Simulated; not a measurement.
# Guessed and relaxed cells of Sr4LiS2

The guess for Sr4LiS2 was made by a generator: random cell by space group and Wyckoff sites (P-1, No. 2). Lengths were set from tabulated atomic sizes, so they are only a guess.

start:

Space group P-1 (No. 2). a = 4.449 Å, b = 4.661 Å, c = 8.787 Å, α = 83.12°, β = 83.87°, γ = 84.50°
```tsv
atom	site	symmetry	x	y	z
Li	1f	-1	0.5000	0.0000	0.5000
Sr	1a	-1	0.0000	0.0000	0.0000
Sr	1b	-1	0.0000	0.0000	0.5000
Sr	2i	1	0.7282	0.3602	0.7512
S	1d	-1	0.5000	0.0000	0.0000
S	1h	-1	0.5000	0.5000	0.5000
```

Computed with DFT PBE, scalar-relativistic, plane waves, PAW. Cutoff 420 eV, Gaussian smearing, Γ-centred meshes. Cell and atoms relax first on a coarse mesh, the cell is then made exact in the group found at 0.06 to 0.08 Å, and last on a converged mesh; the steps can't lower the symmetry of their start. No spin polarisation.

end:

Space group Pmmm (No. 47). a = 4.422 Å, b = 5.993 Å, c = 9.836 Å, α = 90.00°, β = 90.00°, γ = 90.00°
| atom | site | symmetry | x | y | z |
| --- | --- | --- | --- | --- | --- |
| Li | 1g | mmm | 0.0000 | 0.5000 | 0.5000 |
| Sr | 1a | mmm | 0.0000 | 0.0000 | 0.0000 |
| Sr | 1c | mmm | 0.0000 | 0.0000 | 0.5000 |
| Sr | 2t | mm2 | 0.5000 | 0.5000 | 0.7892 |
| S | 1e | mmm | 0.0000 | 0.5000 | 0.0000 |
| S | 1h | mmm | 0.5000 | 0.5000 | 0.5000 |

The symmetry goes from P-1 (No. 2) to Pmmm (No. 47). The volume per atom grows by 45.4 %, from 25.6 to 37.2 Å³. The shortest distance goes from 2.22 Å (Sr–Li and Sr–S) to 2.21 Å (Li–S). The end is written in a standard setting, so origin, axes and order of atoms can differ from the start's.

```json
{"Volume per atom": "37.24 Å³", "Density": "2.69 g/cm³", "Energy over the elements": "−0.92 eV/atom", "Gap on the 6×8×4 mesh of the 7-atom cell": "0 eV (a metal)"}
```

Formation energies are uncorrected and refer to the elements' standard structures at the same level.

The last run used Gaussian smearing of 0.10 eV. An odd number of electrons in the primitive cell allows no gap without spin; a larger cell or a magnetic state could open one. The reference form of S is held partly by dispersion forces, which this level lacks. A structure relaxed within its symmetry needn't be a true minimum. Another cell of the same search, in R3m, lies 221 meV/atom lower, so this cell isn't the stable form at this level.

Run times: 3 of the runs behind this (PBE cell relaxation; inputs of 7 atoms) took 77 s to 9.4 min of wall time each, on one thread of Intel Xeon Platinum 8375C (Ice Lake). Launch command: `dft run input.yaml --threads 1 --pin off --max-ram 2560MiB --backend cpu --events-out ev --progress --plain --runs-dir out`. The hosts were shared, and the program was a development build.
